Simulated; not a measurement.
**Structures of Ga₂SbP: which is lowest?**

Plane-wave DFT with scalar-relativistic PAW potentials, cutoff 420 eV, Γ-centred meshes chosen by cell and gap, Gaussian smearing with energies taken to zero width. Every cell was relaxed (cell and atoms) in a run of its own, within the symmetry of its start. Functional: PBE.

Relaxed structures (starts from databases or built by putting these elements on another compound's sites):
A. R3m, 4 atoms in the computed cell, a = 4.146 Å, c = 20.388 Å; sites (symmetry × multiplicity) Ga 3m × 3 + 3m × 3, Sb 3m × 3, P 3m × 3; start: built
B. P3m1, 4 atoms in the computed cell, a = 4.131 Å, c = 6.836 Å; sites (symmetry × multiplicity) Ga 3m. × 1 + 3m. × 1, Sb 3m. × 1, P 3m. × 1; start: built

Q: Rank them by energy. Could pressure change the order?

A:
```csv
structure,group,E − E(lowest) (meV/atom),V (Å³/atom),gap on mesh (eV)
A,R3m,0.0,25.29,0.00
B,P3m1,11.6,25.26,0.00
```

A is lowest, 12 meV/atom under B. The two lowest differ in volume by under 3 %, too little for a first-order estimate of what pressure does to that pair (other pairs aren't weighed here); with rigid cells even 3 % in favour of the higher one would need about 2 GPa. Other structures may lie lower than all of these, and vibrations aren't counted.

Spin-orbit coupling is left out, which matters for the bands of heavy elements.

Cost: of two timed runs behind this (PBE cell relaxation; inputs of 4 atoms), the shorter needed 53 s of wall time and the longer 1.9 min, on 2 threads of Arm Neoverse V2 or virtual AMD Turin (Zen 5). Launch command: `dft run input.yaml --threads 2 --pin off --max-ram 6144MiB --backend cpu --events-out ev --progress --plain --runs-dir out`. The hosts were shared, and the program was a development build.
